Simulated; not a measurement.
LaLu5O9 on the sites of the B-type structure (relaxed group Cm), relaxed with r2SCAN. It is monoclinic, Cm (No. 8); a = 14.117 Å, b = 3.430 Å, c = 8.527 Å, β = 100.9° in the conventional setting, 13.52 Å³ an atom. Around La lie 7 O at 2.30–2.63 Å; around Lu lie 7 O at 2.22–2.44 Å; around Lu lie 6 O at 2.17–2.37 Å; around Lu lie 6 O at 2.18–2.35 Å; around Lu lie 7 O at 2.19–2.58 Å; around Lu lie 6 O at 2.15–2.42 Å; around O lie 3 Lu at 2.22–2.35 Å and 2 La at 2.57 Å; around O lie 4 Lu at 2.15–2.21 Å (further sites aren't listed).

```xyz
15
Lattice="7.0585 -1.7152 -0.0332 7.0585 1.7152 -0.0332 -1.5778 0.0000 8.3801" Properties=species:S:1:pos:R:3 pbc="T T T"
La    4.3364    0.0000    4.2563
Lu    8.1783    0.0000    4.0148
Lu   13.4590    0.0000    1.3980
Lu    2.9445    0.0000    7.2467
Lu    9.4987    0.0000    1.0737
Lu   -0.7898    0.0000    6.8266
O    11.1937    0.0000    6.1315
O     0.9367    0.0000    8.1000
O     1.8890    0.0000    5.2293
O     6.5190    0.0000    5.5065
O     6.1777    0.0000    2.7512
O     7.1632    0.0000   -0.0206
O    11.5925    0.0000    0.2600
O    10.3937    0.0000    3.0680
O     1.3404    0.0000    2.3206
```

The questions ask for values computed with a PAW code on this geometry. All values are calculated for a non-magnetic cell, which may be hypothetical.

(1) Is there a gap with PBE, and of what kind?

(2) Estimate the gap with PBE+SOC on 8×8×4.

(3) What does r2SCAN give for the gap (8×8×4 mesh)?

(4) How does the gap change from PBE to HSE06 (4×4×2)?

## Answers

(1) PBE gives an indirect gap of 3.43 eV, from Γ–C (0.94 of the way from Γ) to Y₂; the least direct gap is 3.56 eV at Y₂–Γ (0.30 of the way from Y₂).

(2) With PBE+SOC the valence top lies at C and the conduction bottom at Y₂, 3.37 eV higher; the smallest vertical gap, at Y₂–Γ (0.25 of the way from Y₂), is 3.46 eV. The gap differs by -0.06 eV from PBE's.

(3) r2SCAN gives an indirect gap of 3.88 eV, from k = (0.240, -1/4, 0.010) to Y₂; the least direct gap is 4.00 eV at Y₂–Γ (0.25 of the way from Y₂). The gap differs by +0.45 eV from PBE's.

(4) With HSE06 the valence top lies at L₂ and the conduction bottom at Y₂, 5.07 eV higher; the smallest vertical gap, at Γ, is 5.25 eV. The gap differs by +1.64 eV from PBE's.

Only the levels marked +SOC include spin-orbit coupling.

Where an edge lies off the special points, it is a point of the mesh or the k point where a search put PBE's edge or least direct gap, reused for the other functionals, whose own edges may lie a little apart.

Coordinates of k points refer to the reciprocal vectors of the primitive cell of the runs.

The meshes of the hybrids are coarse, so their gaps aren't converged to the digits shown.

Timing: 6 timed runs behind this (inputs of 15 atoms) needed 14 s to 2.4 min of wall time each (median 56 s), on one NVIDIA H100 GPU, with 2 threads of AMD EPYC 7R13 (Zen 3). Among them: PBE band structure, 14 s; r2SCAN single point, 17 s; r2SCAN relaxation, 73 s; PBE relaxation, 94 s; HSE06 single point, 2.4 min. This isn't a like-for-like benchmark. The hosts were shared, and the program was a development build.
